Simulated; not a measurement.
# CaH2O2: a closer look at a trial structure

This session takes a relaxed cell of CaH2O2 and sets out to repeat the electronic structure at other levels of theory.

Computed with the unnamed code (DFT PBE, scalar-relativistic, plane waves, PAW, unless a step names another level, unless a step's input says otherwise).

1 further run of the same task is left out (set aside as unsound or not needed).

### 1 The system as given

It takes space group P-3m1 (No. 164, trigonal). The conventional cell has a = 3.631 Å, b = 3.631 Å, c = 32.160 Å, α = 90.00°, β = 90.00°, γ = 120.00°. Ca (site symmetry -3m) is surrounded by 6 O at 2.38 Å. H (site symmetry 3m) is surrounded by 1 O at 0.97 Å. Around O (site symmetry 3m) lie 1 H at 0.97 Å.

Coordinates:

```
Ca H O
1.0
     3.63054    0.00000    0.00000
    -1.81527    3.14414    0.00000
     0.00000    0.00000   32.16049
Ca H O
1 2 2
Direct
  0.00000 0.00000 0.29539
  0.66667 0.33333 0.36069
  0.33333 0.66667 0.23010
  0.33333 0.66667 0.26016
  0.66667 0.33333 0.33063
```

The cell was relaxed beforehand at this level, from a generated guess; it needn't be the stable form of this composition. At a tolerance of 0.02 Å it has layer group p-3m1 (No. 72); it has 2.28 Å²/atom, an uncorrected energy of -1.86 eV/atom over the elements and, on its mesh, gap 3.72 eV.

Only a and b are periodic; c spans vacuum, so the box's volume, pressure and space group aren't properties of the sheet.

### 2 Level of theory: HSE06

input.yaml reads:

```yaml
crystal:
  lattice:
    - [3.6305385951, 0.0, 0.0]
    - [-1.8152692976, 3.1441386527, 0.0]
    - [0.0, 0.0, 32.16048564]
  atoms:
    - { symbol: Ca, position: [0.0, 0.0, 0.2953935493] }
    - { symbol: H, position: [0.6666666667, 0.3333333333, 0.3606866067] }
    - { symbol: H, position: [0.3333333333, 0.6666666667, 0.2301004919] }
    - { symbol: O, position: [0.3333333333, 0.6666666667, 0.2601600537] }
    - { symbol: O, position: [0.6666666667, 0.3333333333, 0.3306270449] }
  periodic: [true, true, false]
basis:
  ecutwfc: 420
kpoints:
  mp_grid: { grid: [6, 6, 1] }
  band_path:
    path:
      - [0.0, 0.0, 0.0]
      - [0.5, 0.0, 0.0]
      - [0.33333333, 0.33333333, 0.0]
      - [0.0, 0.0, 0.0]
    npoints: 4
hamiltonian:
  xc: hse06
scf:
  occupations: { method: gaussian, width: 0.02 }
output:
  forces: true
  stress: true
  eigenvalues: true
  populations: true
  dos: { projected: true, de: 0.02 }
  bader: false
```

Started as:

```
> dft run input.yaml --threads 1 --pin off --max-ram 2048MiB --backend cpu --events-out ev --progress --plain --runs-dir out
```

Standard output:

```text
Warning: output.stress: scf.convergence.dr2_threshold = 1e-7 eV (the SCF's general default) is looser than the 5e-10 eV advised for a printed stress (1e-10 eV for each atom of the cell: 5). What an SCF threshold leaves in a stress goes as its square root, and in the free energy as the threshold itself, and one threshold admits the most on a small cell: of the crystals measured, under no hybrid functional and no lock of the moments, on runs that ended without the residual-converged pass, on stresses that held no estimate of that error, the worst erred by over 100 MPa in a component at 1e-7 eV an atom and by under 5 at 1e-10. Set scf.convergence.dr2_threshold to 5e-10 eV or tighter. The threshold is an SCF's pass mark: one that does not reach it within its budget of iterations ends unconverged, or closes short of it on a stop that the run arms, and scf.convergence.dr2_threshold's page says what that costs each kind of run
Warning: output.stress: scf.exx.energy_threshold = 1e-6 eV is looser than the 5e-8 eV advised for a stress under a hybrid functional (1e-8 eV for each atom of the cell: 5). Every SCF of the exchange loop can meet its threshold on dr2 while the loop round them stops early: no threshold on dr2 bounds what that leaves in the stress. Set scf.exx.energy_threshold to 5e-8 eV or tighter. The threshold is the loop's pass mark: a loop that does not reach it within its budget of cycles ends unconverged, and scf.exx.energy_threshold's page has the law
Warning: RAYON_NUM_THREADS=1 ignored (pool sized by the plan → 1); use --threads N
Engine: dft, x86_64-unknown-linux-gnu
Pseudopotentials: kind: paw
Pseudopotential: Ca, paw, valence charge 10, recommended cutoff 420 eV (normal), Ca.paw
Pseudopotential: H, paw, valence charge 1, recommended cutoff 420 eV (normal), H.paw
Pseudopotential: O, paw, valence charge 6, recommended cutoff 420 eV (normal), O.paw
Functional definition: HSE06
  parameter a = 0.25
  parameter omega = 0.11/bohr
  exchange = pbe_x - a*pbe_x_sr(omega) + a*exact_x_sr(omega)
  correlation = pbe_c
Crystal: 5 atoms, lattice volume = 367.109 Å³
Basis set: ecut = 420 eV, 7091 PW (Γ), exchange–correlation on 50×50×432 points (8 copies of the dense FFT grid, shifted against one another)
Bands: 17, of which v1, the nominal top of the filled ones, is band 12 counted from 1 (11 counted from 0)
Symmetry: 12 space group operations
Space group: P-3m1 (ITA 164), of the structure as read, at distance tolerance 7.2e-5 Å
k-points: 7 of 36
Non-local potential: Ca, projectors of the file, l = 0: 3, l = 1: 2, l = 2: 2
Non-local potential: H, projectors of the file, l = 0: 2, l = 1: 1
Non-local potential: O, projectors of the file, l = 0: 2, l = 1: 2, l = 2: 1
PAW form: soft (Blöchl's): semilocal exchange-correlation on the pseudo side does not see the compensation charge
PAW frozen core: Ca, regenerated for the run's functional, and the local potential with it (the file was generated under x = pbe(κ = 0.804, μ = 0.2195149727645171), c = pbe(β = 0.06672455060314922))
PAW frozen core: O, regenerated for the run's functional, and the local potential with it (the file was generated under x = pbe(κ = 0.804, μ = 0.2195149727645171), c = pbe(β = 0.06672455060314922))
PAW one-centre angular grid: Ca, 110 points (default); XC on 64 Gauss nodes
PAW one-centre angular grid: H, 110 points (default); XC on 64 Gauss nodes
PAW one-centre angular grid: O, 110 points (default); XC on 96 Gauss nodes
Initial density: superposition of atomic densities (neutral atoms: chi_scale 0, normalization atom), corrected by the library's trained network
Initial wavefunctions: pseudopotential atomic-orbital guess
Functional: x = pbe(κ = 0.804, μ = 0.2195149727645171), c = pbe(β = 0.06672455060314922), warm-up for x = pbe(κ = 0.804, μ = 0.2195149727645171) + 0.25 (exact − pbe) at short range (hse, ω = 0.20786987370883472 Å⁻¹), c = pbe(β = 0.06672455060314922); HSE06 as pw.x's `hse` composes it (authors' and Libxc's form: `xc: wpbeh`)
SCF iter   1: F=—  HF=-2987.860598 eV  |F-HF|=—  |Δ(HF+E_count)|=         —  Δρ=9.66e-4  dr2=3.64e-3  ethr=1.77e-3  ⟨swp⟩=18.0  Hψ=862  notcnv=4
preconditioner: auto → none  [insulator: Δε(μ)=3.727 eV  Ē_g=15.616 eV  σ=0.020 eV  W_gap=1.00  n_scr=16 (ndim 8)  ℏωp=9.1 eV  f_vac=0.809  D(μ)=0.00/eV (n_scr^D=0)]
SCF iter   2: F=-2987.861848 eV  HF=-2987.861924 eV  |F-HF|=7.60e-5  |Δ(HF+E_count)|=   1.33e-3  Δρ=4.80e-4  dr2=9.72e-4  ethr=1.52e-5  ⟨swp⟩=6.4  Hψ=434  notcnv=0  defer=16
SCF 1 stopped early in 2 iterations: F = -2987.861848 eV  dr2 = 9.72e-4
Initial density: handed on by an earlier stage of this run
Initial wavefunctions: those handed on with the density
Functional: x = pbe(κ = 0.804, μ = 0.2195149727645171) + 0.25 (exact − pbe) at short range (hse, ω = 0.20786987370883472 Å⁻¹), c = pbe(β = 0.06672455060314922); HSE06 as pw.x's `hse` composes it (authors' and Libxc's form: `xc: wpbeh`)
Exchange kernel: α = 0.2500, screened, ω = 0.2079 Å⁻¹, Wigner–Seitz truncation, v(0) = 1046.3652 eV·Å³, q-mesh 6×6×1, nearest image of the exchange supercell L = 21.78 Å, pair-density grid 24×24×216, without the augmentation charges, whose exchange is taken in its separable form by FFT convolution over the k-point mesh (the finest that the files' search goes to), smooth part of the exact exchange by density-matrix convolution
Frozen-core exchange: fock
SCF iter   1: F=—  HF=-2988.388405 eV  |F-HF|=—  |Δ(HF+E_count)|=         —  Δρ=2.51e-3  dr2=3.07e-2  ethr=4.05e-5  ⟨swp⟩=16.0  Hψ=697  notcnv=1
preconditioner: auto → none  [insulator: Δε(μ)=5.343 eV  Ē_g=17.698 eV  σ=0.020 eV  W_gap=1.00  n_scr=16 (ndim 8)  ℏωp=9.1 eV  f_vac=0.810  D(μ)=0.00/eV (n_scr^D=0)]
SCF iter   2: F=—  HF=-2988.378992 eV  |F-HF|=—  |Δ(HF+E_count)|=   9.41e-3  Δρ=1.88e-3  dr2=5.77e-3  ethr=4.05e-5  ⟨swp⟩=6.3  Hψ=451  notcnv=0  defer=7
SCF iter   3: F=—  HF=-2988.386240 eV  |F-HF|=—  |Δ(HF+E_count)|=   7.25e-3  Δρ=7.40e-4  dr2=2.16e-3  ethr=2.17e-5  ⟨swp⟩=5.1  Hψ=374  notcnv=0  defer=3
iter 4 solved again at ethr=5.10e-7 eV; its pass at ethr=8.84e-6 eV (dr2=1.22e-4 eV) is discarded
SCF iter   4: F=—  HF=-2988.385521 eV  |F-HF|=—  |Δ(HF+E_count)|=   7.19e-4  Δρ=1.87e-4  dr2=1.52e-4  ethr=5.10e-7  ⟨swp⟩=3.1  Hψ=548  notcnv=0  defer=1
SCF iter   5: F=—  HF=-2988.385503 eV  |F-HF|=—  |Δ(HF+E_count)|=   1.85e-5  Δρ=3.22e-5  dr2=3.09e-5  ethr=4.83e-7  ⟨swp⟩=4.9  Hψ=333  notcnv=0
SCF iter   6: F=—  HF=-2988.385875 eV  |F-HF|=—  |Δ(HF+E_count)|=   3.73e-4  Δρ=1.93e-4  dr2=1.19e-4  ethr=1.23e-8  ⟨swp⟩=5.9  Hψ=481  notcnv=0
SCF iter   7: F=-2988.385838 eV  HF=-2988.385838 eV  |F-HF|=7.27e-7  |Δ(HF+E_count)|=   3.68e-5  Δρ=1.87e-5  dr2=1.35e-6  ethr=1.23e-8  ⟨swp⟩=6.0  Hψ=397  notcnv=0
SCF 2 stopped early in 7 iterations: F = -2988.385838 eV  dr2 = 1.35e-6
  Residual-converged pass: ⟨swp⟩=4.0  Hψ=303  notcnv=0  max |occ|·‖R‖ = 6.2e-6 eV (tolerance 6.7e-6 eV)  dr2=1.35e-6  dr2_onsite=9.34e-8  max |Δocc| = 0.0e0
hybrid outer 1: dexx = +1.013e-2 eV, tail = 2.04e-5 eV
Exchange kernel: α = 0.2500, screened, ω = 0.2079 Å⁻¹, Wigner–Seitz truncation, v(0) = 1046.3652 eV·Å³, q-mesh 6×6×1, nearest image of the exchange supercell L = 21.78 Å, pair-density grid 24×24×216, without the augmentation charges, whose exchange is taken in its separable form by FFT convolution over the k-point mesh (the finest that the files' search goes to), smooth part of the exact exchange by density-matrix convolution
Frozen-core exchange: fock
SCF iter   1: F=—  HF=-2988.385906 eV  |F-HF|=—  |Δ(HF+E_count)|=         —  Δρ=1.69e-5  dr2=8.51e-7  ethr=4.24e-7  ⟨swp⟩=6.6  Hψ=342  notcnv=0
preconditioner: auto → none  [insulator: Δε(μ)=5.200 eV  Ē_g=17.590 eV  σ=0.020 eV  W_gap=1.00  n_scr=16 (ndim 8)  ℏωp=9.1 eV  f_vac=0.815  D(μ)=0.00/eV (n_scr^D=0)]
SCF iter   2: F=—  HF=-2988.385906 eV  |F-HF|=—  |Δ(HF+E_count)|=   6.84e-8  Δρ=1.00e-5  dr2=2.26e-7  ethr=2.61e-9  ⟨swp⟩=4.3  Hψ=290  notcnv=0
SCF iter   3: F=—  HF=-2988.385906 eV  |F-HF|=—  |Δ(HF+E_count)|=   2.17e-7  Δρ=8.14e-6  dr2=1.58e-7  ethr=8.48e-10  ⟨swp⟩=5.6  Hψ=397  notcnv=0  defer=4
SCF iter   4: F=—  HF=-2988.385906 eV  |F-HF|=—  |Δ(HF+E_count)|=   5.11e-8  Δρ=4.12e-7  dr2=1.25e-9  ethr=6.36e-10  ⟨swp⟩=4.0  Hψ=289  notcnv=0  defer=2
SCF iter   5: F=-2988.385906 eV  HF=-2988.385906 eV  |F-HF|=3.68e-9  |Δ(HF+E_count)|=   1.16e-8  Δρ=1.20e-6  dr2=4.10e-9  ethr=1.98e-12  ⟨swp⟩=6.1  Hψ=501  notcnv=0  defer=8
SCF 3 converged in 5 iterations: F = -2988.385906 eV  dr2 = 4.10e-9
  Residual-converged pass: ⟨swp⟩=3.1  Hψ=217  notcnv=0  max |occ|·‖R‖ = 7.0e-7 eV (tolerance 7.0e-7 eV)  dr2=4.08e-9  dr2_onsite=2.96e-10  max |Δocc| = 0.0e0
hybrid outer 2: dexx = +2.644e-7 eV, tail = 1.32e-8 eV, Δε = 2.15e-3 eV (about 6.82e-5 eV left of the loop's levels), ΔF = 7.26e-3 eV/Å (tail 6.78e-4)
NSCF: frozen V_eff on 13 k-points
hybrid SCF converged: 2 outer / 12 inner (+2 warm-up), last move |dexx| = 2.64e-7 eV, tail = 1.32e-8 eV
Stability not checked: this state was not tested for a lower state beside it, because the functional holds exact exchange (a hybrid, or Hartree-Fock), whose exchange loop this test does not read (fock_operator; see scf.lower_state_search)
Free energy (F): -2988.385907 eV
Frozen-core exchange: fock
Harris-Foulkes:  -2988.385907 eV  (|F-HF|=3.68e-9)
Internal energy: -2988.385907 eV  (E = F + TS)
E sigma→0 (E₀):  -2988.385907 eV
Fermi energy:    -3.475927 eV
--- Per-component energies (eV) ---
  E_band       = -435.782801
  E_kinetic    = 660.398363
  E_local      = -32626.604141  (includes V_loc(G=0)·N_el)
  E_nonlocal   = 160.661831
  E_hartree    = 15970.030770
  E_xc         = -243.364455
  E_vxc        = -304.944387  (∫ρ·V_xc dr)
  E_exx        = -71.615456  (= α·E_x^exact, valence–valence)
  E_paw        = -1166.107584  (= ΣΔE_a)
  E_vpaw       = -122.130521  (= ΣTr[D̂ρ^β])
  E_aug_tail   = 0.002336  (compensation charges beyond the density's cutoff)
  E_ewald      = 14328.417974
  E_core_change = -0.205545  (= ΣΔE_core)
  E_smearing   = -0.000000  (= −TS)
  E_closure    = 0.000000  (closes the sum)
  Σ components = -2988.385907   (vs F -2988.385907, Δ=1.82e-12)
--- Forces (eV/Å), atoms counted from 1 ---
  atom   1  Ca     0.00000000    -0.00000000     0.00000000
  atom   2  H     -0.00000000    -0.00000000    -0.58545461
  atom   3  H      0.00000000     0.00000000     0.58545461
  atom   4  O      0.00000000     0.00000000    -0.48080614
  atom   5  O      0.00000000    -0.00000000     0.48080614
  max |Σ_I F_I| component: 1.11e-16 eV/Å
--- 2D stress c σ (N/m, compression-positive) ---
       -0.561153       0.000000       0.000000
        0.000000      -0.561153       0.000000
        0.000000       0.000000       0.000000
  P = ½ c Tr σ = -0.5612 N/m
--- Band table (eV; the first three rows and the last of 7) ---
  k-point 0: bands = ["-45.5056", "-25.7603", "-24.9428", "-24.9428", "-24.4934", "-23.5660", "-11.2625", "-10.1020", "-7.0468", "-7.0468", "-6.0752", "-6.0752", "-0.8767", "-0.5740", "0.2573", "0.3112", "1.0346"]
  k-point 1: bands = ["-45.4969", "-25.6638", "-25.3641", "-24.9625", "-24.0841", "-23.6779", "-11.1044", "-10.2190", "-6.9800", "-6.9708", "-6.5124", "-6.1826", "-0.3800", "-0.2006", "0.6908", "0.7258", "1.4873"]
  k-point 2: bands = ["-45.4794", "-25.8477", "-25.3341", "-25.0014", "-24.0956", "-23.5670", "-10.7716", "-10.3901", "-7.2760", "-6.8963", "-6.8395", "-6.3968", "0.8892", "0.9447", "1.9596", "1.9765", "2.7197"]
  k-point 6: bands = ["-45.4663", "-25.6739", "-25.6739", "-25.0957", "-23.7375", "-23.7375", "-10.4725", "-10.4725", "-7.3107", "-7.1420", "-7.1420", "-6.4768", "3.1847", "3.2639", "3.2639", "4.0550", "4.0550"]
  the weakly bound empty levels are not read free of the cell's end (exact_exchange)
--- Löwdin populations: 5 sites ---
  site symbol       q [e]
     0     Ca      8.2756
     1      H      0.6211
     2      H      0.6211
     3      O      7.0841
     4      O      7.0841
  spilling = 0.013077 (of n_electrons = 24.000000)
```

Wall time 9 min (1 thread of AMD EPYC 9R45 (Zen 5), shared host).

The SCF converged, but the job hit its time limit in the analysis after it, so its record is incomplete and it isn't used below.

### 3 The same geometry with HSE06

input.yaml, as its differences from that of step 2:

```diff
@@ -16,9 +16,2 @@
   mp_grid: { grid: [6, 6, 1] }
-  band_path:
-    path:
-      - [0.0, 0.0, 0.0]
-      - [0.5, 0.0, 0.0]
-      - [0.33333333, 0.33333333, 0.0]
-      - [0.0, 0.0, 0.0]
-    npoints: 4
 hamiltonian:
@@ -34 +27,5 @@
   bader: false
+  write_density: true
+  write_potential: true
+  elf: true
+  volumetric_format: npy
```

Started as:

```
> dft run input.yaml --threads 1 --pin off --max-ram 2048MiB --backend cpu --events-out ev --progress --plain --runs-dir out
```

Standard output (excerpt; [...] marks lines left out):

```text
Warning: output.stress: scf.convergence.dr2_threshold = 1e-7 eV (the SCF's general default) is looser than the 5e-10 eV advised for a printed stress (1e-10 eV for each atom of the cell: 5). What an SCF threshold leaves in a stress goes as its square root, and in the free energy as the [...]
Warning: output.stress: scf.exx.energy_threshold = 1e-6 eV is looser than the 5e-8 eV advised for a stress under a hybrid functional (1e-8 eV for each atom of the cell: 5). Every SCF of the exchange loop can meet its threshold on dr2 while the loop round them stops early: no threshold on [...]
Warning: RAYON_NUM_THREADS=1 ignored (pool sized by the plan → 1); use --threads N
[...]
[... 5 set-up lines as earlier in the session ...]
[...]
Crystal: 5 atoms, lattice volume = 367.109 Å³
Basis set: ecut = 420 eV, 7091 PW (Γ), exchange–correlation on 50×50×432 points (8 copies of the dense FFT grid, shifted against one another)
Bands: 17, of which v1, the nominal top of the filled ones, is band 12 counted from 1 (11 counted from 0)
[...]
WARN: The output density's exchange-correlation potential varies sharply where the density is thin. Do not read a vacuum level from v_tot or v_xc, or from such a field of the output density. On a cell that repeats whose density bears no net charge and no dipole along the vacuum's axis use [...]
Stability not checked: this state was not tested for a lower state beside it, because the functional holds exact exchange (a hybrid, or Hartree-Fock), whose exchange loop this test does not read (fock_operator; see scf.lower_state_search)
Free energy (F): -2988.385907 eV
Frozen-core exchange: fock
[...]
E sigma→0 (E₀):  -2988.385907 eV
Fermi energy:    -3.475921 eV
[...]
--- Forces (eV/Å), atoms counted from 1 ---
  atom   1  Ca     0.00000000    -0.00000000     0.00000000
  atom   2  H      0.00000000    -0.00000000    -0.58547480
  atom   3  H     -0.00000000     0.00000000     0.58547480
  atom   4  O      0.00000000     0.00000000    -0.48086601
  atom   5  O     -0.00000000    -0.00000000     0.48086601
[...]
--- 2D stress c σ (N/m, compression-positive) ---
       -0.560941       0.000000       0.000000
        0.000000      -0.560941       0.000000
        0.000000       0.000000       0.000000
  P = ½ c Tr σ = -0.5609 N/m
--- Band table (eV; the first three rows and the last of 7) ---
  k-point 0: bands = ["-45.5056", "-25.7603", "-24.9428", "-24.9428", "-24.4934", "-23.5660", "-11.2625", "-10.1020", "-7.0468", "-7.0468", "-6.0752", "-6.0752", "-0.8767", "-0.5740", "0.2573", "0.3112", "1.0346"]
[...]
  the weakly bound empty levels are not read free of the cell's end (exact_exchange)
--- Löwdin populations: 5 sites ---
  site symbol       q [e]
     0     Ca      8.2756
     1      H      0.6211
     2      H      0.6211
     3      O      7.0841
     4      O      7.0841
  spilling = 0.013077 (of n_electrons = 24.000000)
```

Wall time 2.4 min (1 thread of AMD EPYC 9R45 (Zen 5), shared host); peak memory 1.5 GiB.

Per atom:

| atom | Löwdin electrons |
| --- | --- |
| Ca1 | 8.28 |
| H2 | 0.62 |
| H3 | 0.62 |
| O4 | 7.08 |
| O5 | 7.08 |

The Löwdin counts miss 0.31 of the 24 electrons, which the atomic orbitals do not span, so they are no charges.

Density in a lattice plane of the grid's cell (edges 3.63 and 32.16 Å, at 0.333 of the third edge), which holds H and O.

Ten even steps from '0' (0.00 e/Å³) to '9' (2.65 e/Å³):
```
000000
000000
000000
000000
000000
000000
000000
000000
000000
000000
000000
000000
000292
000010
000000
000000
000000
000000
000000
000000
```
Columns run along the first of these edges and rows up along the second, over one cell in 6 and 20 even steps from the bottom left corner. Atoms in the plane (fractional): H at (0.67, 0.36), O at (0.67, 0.33).

ELF in the same plane.

Values, 12 rows by 6 columns:
```
0.00 0.00 0.00 0.00 0.00 0.00
0.00 0.00 0.00 0.00 0.00 0.00
0.00 0.00 0.00 0.00 0.00 0.00
0.00 0.00 0.00 0.00 0.00 0.00
0.00 0.00 0.00 0.00 0.00 0.00
0.00 0.00 0.00 0.00 0.00 0.00
0.00 0.00 0.00 0.01 0.01 0.01
0.42 0.01 0.42 0.82 0.33 0.83
0.41 0.54 0.40 0.08 0.01 0.06
0.00 0.00 0.00 0.00 0.00 0.00
0.00 0.00 0.00 0.00 0.00 0.00
0.00 0.00 0.00 0.00 0.00 0.00
```
Columns run along the first of these edges and rows up along the second, over one cell in 6 and 12 even steps from the bottom left corner. Atoms in the plane (fractional): H at (0.67, 0.36), O at (0.67, 0.33).

Both are smooth fields of the valence electrons: close to the nuclei they are not physical.

Maxima of ELF outside the ion cores: 0.98 at H; 0.87 beside O, off the lines to its neighbours, 0.6 Å from O.

[end of part 1 of 2]
